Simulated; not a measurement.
Below is a relaxed structure of CuSn5. The cell was found from a structure generator's guess, not taken from experiment.

Theory: DFT PBE, scalar-relativistic, plane waves, PAW. Cutoff 420 eV, Γ-centred mesh, Gaussian smearing, no spin polarisation.

```
Cu Sn
1.0
     3.47035    0.00000    0.00000
    -1.73518    3.00541    0.00000
     0.00000    0.00000   14.58801
Cu Sn
1 5
Direct
  0.66667 0.33333 0.00000
  0.33333 0.66667 0.87068
  0.33333 0.66667 0.12932
  0.33333 0.66667 0.50000
  0.66667 0.33333 0.31510
  0.66667 0.33333 0.68490
```

Energies over the elements count from the elements' standard structures at the same level, with no fitted energy shifts. The references include grey tin.

Q: What space group does it have?

A: P-6m2 (No. 187), with Cu and Sn ordered on hcp sites. Conventional cell: a = 3.470 Å, c = 14.588 Å. Cu has 6 Sn at 2.75 Å and 6 Cu at 3.47 Å; around Sn on a site of symmetry 3m lie 3 Cu at 2.75 Å and 9 Sn at 3.37–3.47 Å; Sn on a site of symmetry -6m2 has 12 Sn at 3.36–3.47 Å; around Sn on a second site of symmetry 3m lie 12 Sn at 3.36–3.47 Å.

Q: What is its formation energy per atom?

A: +0.11 eV/atom. The separate elements lie lower, so it is unstable against them.

Q: Is it a metal?

A: Yes, bands cross the Fermi level on the 12×12×4 mesh.

The last run used a 12×12×4 mesh (in the run's order of axes) for its 6-atom cell and Gaussian smearing of 0.10 eV. Symmetry constrained the relaxation, so the result can be a saddle point. Another cell of CuSn5 relaxed alike, in P-3m1, lies 15 meV/atom lower, so this cell isn't the stable form at this level.

Wall-clock times with 6 atoms in the input, where recorded: PBE single point, 5.5 s; PBE cell relaxation (3 runs), 46 s to 13 min each. They ran on one thread of Arm Neoverse V2. Launch command: `dft run input.yaml --threads 1 --pin off --max-ram 2560MiB --backend cpu --events-out ev --progress --plain --runs-dir out`. Each time covers all that its run computed. The hosts were shared, and the program was a development build.
